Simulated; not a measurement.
The calculation used DFT PBE, scalar-relativistic, plane waves, PAW. All cells share a 420 eV cutoff and Γ-centred k meshes spaced at most about 0.3 Å⁻¹ (about 0.25 or finer for metals, 2π included). No spin polarisation.

These are static total energies at zero pressure.

Compare these two cells of Al₃BP₂, each relaxed at this level.

1.

```xyz
12
Lattice="3.9027 0.0000 0.0000 -0.4627 6.7125 0.0000 -1.0658 -0.7694 7.7502" Properties=species:S:1:pos:R:3 pbc="T T T"
Al    3.4822    2.2565    1.6113
Al   -1.0547    3.7252    5.6458
Al    1.0244    5.2061    2.5257
Al    0.7392    0.6559    6.1151
Al    1.8457    4.1281    0.0047
Al    1.3213    2.1960    3.7470
B     1.5358    3.2264    1.9208
B     0.8938    2.7541    5.7047
P    -0.1641    5.6052    0.3573
P    -0.3525    5.7302    4.4331
P     2.8169    0.4130    3.1768
P     2.6901    0.1465    7.3837
```

2.

```xyz
6
Lattice="3.1021 1.7910 2.7608 -3.1021 1.7910 2.7608 0.0000 -3.5820 2.7608" Properties=species:S:1:pos:R:3 pbc="T T T"
Al   -1.5511   -0.8955    2.7608
Al    0.0000    1.7910    2.7608
Al    1.5511   -0.8955    2.7608
B     0.0000    0.0000    4.1412
P     0.0000    0.0000    1.0728
P     0.0000    0.0000    7.2096
```

**Question.** Which is lower in energy, and by how much?

**Answer.** Cell 1 is lower, by 285 meV/atom. Cell 1 has space group P1 (No. 1), 16.9 Å³/atom and a gap of 0.09 eV on its mesh; cell 2 has space group R-3m (No. 166), 15.3 Å³/atom and no gap. Counting B or P atoms around Al (for each partner element, those within 1.25 times its shortest distance or 1.15 times the sum of covalent radii, where it is the nearest in units of that sum or under 1.3; a slash parts the counts of unlike sites), cell 1 has Al 3/4 and cell 2 has Al 4. Cell 1 and cell 2 both hold P–P pairs. The lower one is the more open, so pressure narrows the difference. Origin: cell 1, invented, then shaken at random and relaxed again; cell 2, invented. Shaken at random and relaxed again, cell 2 falls into cell 1, 285 meV/atom lower, so it is a saddle point or a shallow minimum.

Kohn–Sham gaps at this level usually fall short of measured ones. Cells without such a test can be saddle points.
